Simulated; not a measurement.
Theory: DFT PBE, scalar-relativistic, plane waves, PAW. Settings: cutoff 420 eV, Γ-centred meshes spaced at most about 0.3 Å⁻¹, and about 0.25 Å⁻¹ or finer for metals (2π included), Gaussian smearing. Collinear spin in cells that started with moments and kept them past the coarse steps, no spin elsewhere.

Temperature and zero-point effects are left out. All come from trial cells, and lower structures may exist.

**Question.** Which of these relaxed structures of Yb₂Ti is the lowest in energy?
A.

```cif
data_structure
_symmetry_space_group_name_H-M 'P-3m1'
_symmetry_Int_Tables_number 164
_cell_length_a 3.3474
_cell_length_b 3.3474
_cell_length_c 8.1152
_cell_angle_alpha 90.000
_cell_angle_beta 90.000
_cell_angle_gamma 120.000
_cell_volume 78.75
loop_
_atom_site_label
_atom_site_type_symbol
_atom_site_symmetry_multiplicity
_atom_site_Wyckoff_symbol
_atom_site_fract_x
_atom_site_fract_y
_atom_site_fract_z
_atom_site_occupancy
Yb1 Yb 2 d 0.66667 0.33333 0.69269 1
Ti1 Ti 1 a 0.00000 0.00000 0.00000 1
```

B.

```cif
data_structure
_symmetry_space_group_name_H-M 'P4/mmm'
_symmetry_Int_Tables_number 123
_cell_length_a 5.2868
_cell_length_b 5.2868
_cell_length_c 3.3118
_cell_angle_alpha 90.000
_cell_angle_beta 90.000
_cell_angle_gamma 90.000
_cell_volume 92.56
loop_
_atom_site_label
_atom_site_type_symbol
_atom_site_symmetry_multiplicity
_atom_site_Wyckoff_symbol
_atom_site_fract_x
_atom_site_fract_y
_atom_site_fract_z
_atom_site_occupancy
Yb1 Yb 2 e 0.00000 0.50000 0.50000 1
Ti1 Ti 1 a 0.00000 0.00000 0.00000 1
```

C.

```cif
data_structure
_symmetry_space_group_name_H-M 'P6/mmm'
_symmetry_Int_Tables_number 191
_cell_length_a 5.3672
_cell_length_b 5.3672
_cell_length_c 3.1436
_cell_angle_alpha 90.000
_cell_angle_beta 90.000
_cell_angle_gamma 120.000
_cell_volume 78.42
loop_
_atom_site_label
_atom_site_type_symbol
_atom_site_symmetry_multiplicity
_atom_site_Wyckoff_symbol
_atom_site_fract_x
_atom_site_fract_y
_atom_site_fract_z
_atom_site_occupancy
Yb1 Yb 2 d 0.33333 0.66667 0.50000 1
Ti1 Ti 1 a 0.00000 0.00000 0.00000 1
```

D.

```cif
data_structure
_symmetry_space_group_name_H-M 'I4/mcm'
_symmetry_Int_Tables_number 140
_cell_length_a 7.9240
_cell_length_b 7.9240
_cell_length_c 5.4813
_cell_angle_alpha 90.000
_cell_angle_beta 90.000
_cell_angle_gamma 90.000
_cell_volume 344.17
loop_
_atom_site_label
_atom_site_type_symbol
_atom_site_symmetry_multiplicity
_atom_site_Wyckoff_symbol
_atom_site_fract_x
_atom_site_fract_y
_atom_site_fract_z
_atom_site_occupancy
Yb1 Yb 8 h 0.83947 0.66053 0.00000 1
Ti1 Ti 4 a 0.00000 0.00000 0.25000 1
```

**Answer.** A. It has Yb and Ti ordered on fcc sites, space group P-3m1 (No. 164); the next, D, with space group I4/mcm (No. 140), lies 11 meV/atom higher. Largest moments: A no spin, D 0.5 μB, C 1.2 μB, B 0.2 μB. Counting all near atoms (those within 1.25 times the shortest distance at each site; a plus sign parts nearer from farther groups), the lowest has Yb 12, Ti 12 and the next has Yb 11, Ti 2+8. Even the lowest lies +0.30 eV/atom against the elements.

The k mesh leaves some 4 meV/atom of noise in the energy of each metallic cell. The 4f shell of Yb is treated without a Hubbard U. The magnetic state reached may not be the lowest. Trial moments died out on the coarse mesh in P-3m1; another magnetic start might hold. Cells relaxed within their symmetry can be saddle points. Some types were kept out of the candidates beforehand, so the set may lack a known form.

Wall time of the runs, where recorded: PBE single point (2 runs, 3 atoms), 3.5 to 16 s each; PBE cell relaxation (4 runs, 3 to 6 atoms), 92 s to 9.7 min each. They ran on one thread of Intel Xeon Platinum 8259CL (Skylake/Cascade Lake). Launch command: `dft run input.yaml --threads 1 --pin off --max-ram 2560MiB --backend cpu --events-out ev --progress --plain --runs-dir out`. Each time covers all that its run computed. The hosts were shared, and the program was a development build.
